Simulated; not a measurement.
Method: DFT PBE, scalar-relativistic, plane waves, PAW. Settings: cutoff 420 eV, Γ-centred meshes spaced at most about 0.3 Å⁻¹, and about 0.25 Å⁻¹ or finer for metals (2π included), Gaussian smearing. No spin polarisation in the final relaxations.

Temperature and zero-point effects are left out.

Two forms of BaY₂Si₂ were relaxed alike.

A. Space group P6/mmm (No. 191), hexagonal, a = 4.024 Å, c = 11.127 Å. Ba is surrounded by 2 Y at 3.70 Å and 6 Ba at 4.02 Å; Y is surrounded by 6 Si at 2.98 Å, 1 Ba at 3.70 Å and 1 Y at 3.72 Å; around Si lie 3 Si at 2.32 Å and 6 Y at 2.98 Å.

B. Space group P4/mmm (No. 123), tetragonal, a = 4.702 Å, c = 7.018 Å. Ba has 8 Y at 3.82 Å and 8 Si at 4.22 Å; around Y lie 4 Si at 2.86 Å, 1 Y at 3.26 Å, 1 Y at 3.76 Å and 4 Ba at 3.82 Å; around Si lie 4 Y at 2.86 Å, 4 Si at 3.33 Å and 4 Ba at 4.22 Å.

Question: Which is lower in energy, and by how much?

Answer: A is lower, by 181 meV/atom. A has space group P6/mmm (No. 191), 31.2 Å³/atom and no gap on its mesh; B has space group P4/mmm (No. 123), 31.0 Å³/atom and no gap. Counting Si atoms around Ba and Y (those within 1.25 times the shortest such distance or 1.15 times the sum of covalent radii, 1.27 where that leaves under three; a plus sign parts nearer from farther groups; the shortest distance is added where it exceeds 1.18 times the sum of covalent radii), A has Ba 12+12 from 6.0 Å, Y 6 and B has Ba 8 from 4.2 Å, Y 4. A holds Si–Si nets (shortest 2.32 Å); in B the shortest Si–Si distance is 3.33 Å. Both come from invented guesses. A third cell relaxed alike, in I4/mmm, lies 195 meV/atom below the lower of the two.

Cells relaxed within their symmetry can be saddle points.

Timing: 3 of the runs behind this (PBE cell relaxation; inputs of 5 atoms) took 71 s to 2.9 min of wall time each, on one thread of Intel Xeon Platinum 8259CL (Skylake/Cascade Lake). Launch command: `dft run input.yaml --threads 1 --pin off --max-ram 2560MiB --backend cpu --events-out ev --progress --plain --runs-dir out`. The hosts were shared, so the times are rough. The program was a development build.
